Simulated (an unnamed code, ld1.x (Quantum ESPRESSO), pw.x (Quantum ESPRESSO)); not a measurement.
# Ra: does the TM potential hold in the solid?

| Quantity | Value |
| --- | --- |
| Element | Ra (Z = 88) |
| Generator | ld1.x (Quantum ESPRESSO) 7.5 |
| Type | norm-conserving Troullier–Martins (Kleinman–Bylander form) |
| Functional | PBE |
| Relativity | scalar-relativistic |
| Frozen core | [Rn] |
| Valence charge | 2 |
| Reference configuration | 6d0 7s1.5 7p0.5 |
| Partial waves | 7p (bound): rc 5.62 bohr; 6d (bound, empty): rc 5.62 bohr; 7s (bound): rc 4.42 bohr |
| Local potential | the s channel |
| Core correction | none |

Crystal test: bcc Ra in pw.x 7.5, no spin, 9³ k-points, Fermi–Dirac smearing 0.01 Ry, cutoffs 35/140 Ry. The reference is all-electron LAPW (unnamed code) with the same functional, mesh and smearing; V0 and B0 come from Birch–Murnaghan fits to the pressures at five volumes. Errors are pseudo minus all-electron; Δ is the rms difference of the E(V) curves that follow from these fits, minima aligned, over ±6 % about the mean V0. Mesh and smearing are coarse, so the numbers serve the comparison and aren't converged zero-temperature values; the lattice is a test structure that the element need not adopt.

```csv
V (Å³/atom),P all-electron (GPa),P pseudo (GPa)
64.820,0.81,0.46
66.526,0.56,0.28
68.232,0.34,0.11
69.938,0.13,-0.04
71.644,-0.05,-0.18
```

All-electron: a0 = 5.221 Å (V0 = 71.15 Å³/atom), B0 = 7.5 GPa.

Pseudopotential: mean pressure error (GPa): -0.24; a0 (Å): 5.179; a0 error (%): -0.81; B0 error (%): -18.4; Δ (meV/atom): 2.7. The largest radius (5.62 bohr) exceeds half the bond length (4.21 bohr), so the spheres overlap, which is one possible source of error among others. This is a poor potential for the solid.

At the middle volume, how do free energy and pressure move when the wave cutoff is lowered (ecutrho kept at four times it)?

```
cutoff (Ry)  shift of F (meV/atom)  shift of P (GPa)
         16                   +0.3             -0.00
         21                   +0.1             +0.00
         28                   +0.0             +0.00
```

Input at the middle volume:

```
&control
  calculation='scf', prefix='x', pseudo_dir='./', outdir='./tmp', tstress=.true., disk_io='low'
/
&system
  ibrav=0, nat=1, ntyp=1, ecutwfc=35, ecutrho=140, nbnd=8,
  occupations='smearing', smearing='fd', degauss=0.01
/
&electrons
  conv_thr=1e-09, mixing_beta=0.4, electron_maxstep=70
/
ATOMIC_SPECIES
Ra 1.0 Ra.UPF
CELL_PARAMETERS angstrom
  -2.57420247 2.57420247 2.57420247
  2.57420247 -2.57420247 2.57420247
  2.57420247 2.57420247 -2.57420247
ATOMIC_POSITIONS crystal
Ra 0.0000 0.0000 0.0000
K_POINTS automatic
9 9 9 0 0 0
```

```bash
pw.x < Ra.scf.in > Ra.scf.out
```

Lines of the output:

```
Message from routine setup:
     using ibrav=0 with symmetry is DISCOURAGED, use correct ibrav instead
     lattice parameter (alat)  =       8.4256  a.u.
     unit-cell volume          =     460.4524 (a.u.)^3
     number of electrons       =         2.00
     number of Kohn-Sham states=            8
     kinetic-energy cutoff     =      35.0000  Ry
     charge density cutoff     =     140.0000  Ry
     scf convergence threshold =      1.0E-09
     Exchange-correlation= PBE
     number of k points=    35  Fermi-Dirac smearing, width (Ry)=  0.0100
     iteration #  1     ecut=    35.00 Ry     beta= 0.40
     total energy              =      -1.20944000 Ry
     estimated scf accuracy    <       0.00023817 Ry
     iteration #  2     ecut=    35.00 Ry     beta= 0.40
     total energy              =      -1.20995104 Ry
     estimated scf accuracy    <       0.00010562 Ry
     iteration #  3     ecut=    35.00 Ry     beta= 0.40
     total energy              =      -1.21000323 Ry
     estimated scf accuracy    <       0.00000068 Ry
     iteration #  4     ecut=    35.00 Ry     beta= 0.40
     total energy              =      -1.21000403 Ry
     estimated scf accuracy    <       0.00000006 Ry
     iteration #  5     ecut=    35.00 Ry     beta= 0.40
     the Fermi energy is     1.6649 ev
!    total energy              =      -1.21000406 Ry
     estimated scf accuracy    <          8.4E-10 Ry
     smearing contrib. (-TS)   =      -0.00526281 Ry
     The total energy is F=E-TS. E is the sum of the following terms:
     one-electron contribution =       0.90678180 Ry
     hartree contribution      =       0.00415948 Ry
     xc contribution           =      -0.61945253 Ry
     ewald contribution        =      -1.49622999 Ry
     convergence has been achieved in   5 iterations
          total   stress  (Ry/bohr**3)                   (kbar)     P=        1.10
```

The run at the middle volume (35 k-points, 5 iterations) took about 2.4 s on one core of a shared host (Neoverse-V2, 96 threads, 742 GiB, load 56).
